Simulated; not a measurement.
Method: DFT PBE, scalar-relativistic, plane waves, PAW. All cells share a 420 eV cutoff and Γ-centred k meshes spaced at most about 0.3 Å⁻¹ (about 0.25 or finer for metals, 2π included). No spin polarisation.

Each guess is relaxed in cell and atoms at zero pressure, on a coarse mesh first where it starts far from rest and then on a converged one. The steps can't lower the symmetry of the start, but it can rise. Energies are static (0 K, no zero-point motion).

Two unrelaxed guesses for AlMo3C:

Guess 1.

Space group P6_3/mmc (No. 194). a = 5.905 Å, b = 5.905 Å, c = 4.947 Å, α = 90.00°, β = 90.00°, γ = 120.00°
| atom | site | symmetry | x | y | z |
| --- | --- | --- | --- | --- | --- |
| Al | 2a | -3m. | 0.0000 | 0.0000 | 0.0000 |
| Mo | 6h | mm2 | 0.8569 | 0.7138 | 0.2500 |
| C | 2d | -6m2 | 0.3333 | 0.6667 | 0.7500 |

Guess 2.

Space group Pm-3m (No. 221). a = 4.392 Å, b = 4.392 Å, c = 4.392 Å, α = 90.00°, β = 90.00°, γ = 90.00°
```
atom  site  symmetry       x       y       z
  Al    1b      m-3m  0.5000  0.5000  0.5000
  Mo    3c    4/mm.m  0.5000  0.5000  0.0000
   C    1a      m-3m  0.0000  0.0000  0.0000
```

**Question.** Where do they end, and which end is lower?

**Answer.** Guess 1 ends lower, by 1.32 eV/atom. Guess 1: P6_3/mmc at 14.9 Å³/atom → P6_3/mmc at 20.3 Å³/atom; Guess 2: Pm-3m at 16.9 Å³/atom → Pm-3m (antiperovskite type) at 18.2 Å³/atom. Counting Al or Mo atoms around C (for each partner element, those within 1.25 times its shortest distance or 1.15 times the sum of covalent radii, where it is the nearest in units of that sum or under 1.3; the shortest distance is added where it is long for a bond), the end of guess 1 has C 3 and the end of guess 2 has C 12 from 3.2 Å. End of guess 1. Conventional cell: a = 7.113 Å, c = 4.625 Å. Al is surrounded by 2 Al at 2.31 Å and 6 Mo at 2.48 Å; Mo is surrounded by 1 C at 1.91 Å, 2 Al at 2.48 Å and 6 Mo at 3.19–3.31 Å; C has 3 Mo at 1.91 Å. End of guess 2. Conventional cell: a = 4.501 Å. Al has 6 Mo at 2.25 Å; Mo is surrounded by 2 Al at 2.25 Å, 4 C at 3.18 Å and 8 Mo at 3.18 Å; C is surrounded by 12 Mo at 3.18 Å.

Ends held by symmetry can be saddle points. Neither end is the lowest form computed: that has the antiperovskite type, space group Pm-3m (No. 221) and lies 1.55 eV/atom below the better end. Even the lowest of the cells shown lies +1.57 eV/atom against the elements. Some candidate types were left out of the draw beforehand, so a known form may be missing.
